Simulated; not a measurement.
Zr2TiO6 (C2) at 2 levels of theory

One geometry, relaxed with PBE; plane waves with PAW potentials, scalar-relativistic. No spin polarisation. Gaps are the least over mesh and band path; pressure is positive in compression.

```cif
data_structure
_symmetry_space_group_name_H-M 'P 1'
_symmetry_Int_Tables_number 1
_cell_length_a 6.0275
_cell_length_b 6.0275
_cell_length_c 6.6676
_cell_angle_alpha 90.181
_cell_angle_beta 90.181
_cell_angle_gamma 61.411
_cell_volume 212.70
loop_
_atom_site_label
_atom_site_type_symbol
_atom_site_fract_x
_atom_site_fract_y
_atom_site_fract_z
_atom_site_occupancy
Zr1 Zr 0.00112 0.50055 0.32804 1
Zr2 Zr 0.49945 0.99888 0.67196 1
Ti1 Ti 0.49950 0.50050 0.00000 1
O1 O 0.77242 0.43493 0.15618 1
O2 O 0.79103 0.78934 0.50138 1
O3 O 0.43122 0.77048 0.84045 1
O4 O 0.56507 0.22758 0.84382 1
O5 O 0.21066 0.20897 0.49862 1
O6 O 0.22952 0.56878 0.15955 1
```

| level | cutoff (eV) | k mesh | gap (eV) | pressure (GPa) |
| --- | --- | --- | --- | --- |
| PBE | 420 | 4×4×4 | 4.12 | 0.0 |

Problem. What comes out on the same cell with r2SCAN?

Solution.
```csv
level,cutoff (eV),k mesh,gap (eV),pressure (GPa)
r2SCAN,500,4×4×4,4.62,-1.5
```

It was reached by relaxing an invented guess, and it needn't be the stable form of this composition.

Wall-clock times with 9 atoms in the input, where recorded: PBE cell relaxation, 11 s; PBE single point, 63 s; r2SCAN single point, 90 s. They ran on 4 threads of Arm Neoverse V2. This isn't a like-for-like benchmark. The hosts were shared, so the times are rough. The program was a development build.
